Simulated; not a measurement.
Level of theory: DFT PBE, scalar-relativistic, plane waves, PAW. All cells share a 420 eV cutoff and Γ-centred k meshes spaced at most about 0.3 Å⁻¹ (about 0.25 or finer for metals, 2π included). No spin polarisation.

Temperature and zero-point effects are left out.

**Question.** Which of these relaxed structures of Ca3Sn2N is the lowest in energy?
A. Space group P6/mmm (No. 191), hexagonal, a = 5.892 Å, c = 5.581 Å. Ca is surrounded by 4 Ca at 2.95 Å, 2 N at 2.95 Å and 4 Sn at 3.27 Å; Sn has 6 Ca at 3.27 Å and 3 Sn at 3.40 Å; N has 6 Ca at 2.95 Å.
B. Space group P-6m2 (No. 187), hexagonal, a = 5.159 Å, c = 6.337 Å. Ca on its first site has 3 Ca at 2.98 Å, 2 N at 3.17 Å and 6 Sn at 3.36 Å; Ca on its second site has 3 N at 2.98 Å, 2 Ca at 3.17 Å and 6 Sn at 3.39 Å; Sn is surrounded by 2 Sn at 3.11–3.22 Å, 9 Ca at 3.36–3.39 Å and 3 N at 3.39 Å; N is surrounded by 3 Ca at 2.98 Å, 2 Ca at 3.17 Å and 6 Sn at 3.39 Å; 1 more site not described.

**Answer.** B. The other, A, lies 56 meV/atom higher. Counting Ca or Sn atoms around N (for each partner element, those within 1.25 times its shortest distance or 1.15 times the sum of covalent radii, where it is the nearest in units of that sum or under 1.3; the shortest distance is added where it exceeds 1.18 times the sum of covalent radii): B has N 5 from 3.0 Å; A has N 6 from 2.9 Å. Both come from invented guesses. The lowest form computed isn't among them: it has space group P-3m1 (No. 164), 25.1 Å³/atom and lies 0.94 eV/atom below the best shown. Even the lowest of the cells shown lies +0.32 eV/atom against the elements.

A magnetic state wasn't ruled out in cells without spin, among them P-6m2, P6/mmm. Cells relaxed within their symmetry can be saddle points. Some candidate types were left out of the draw beforehand, so a known form may be missing.
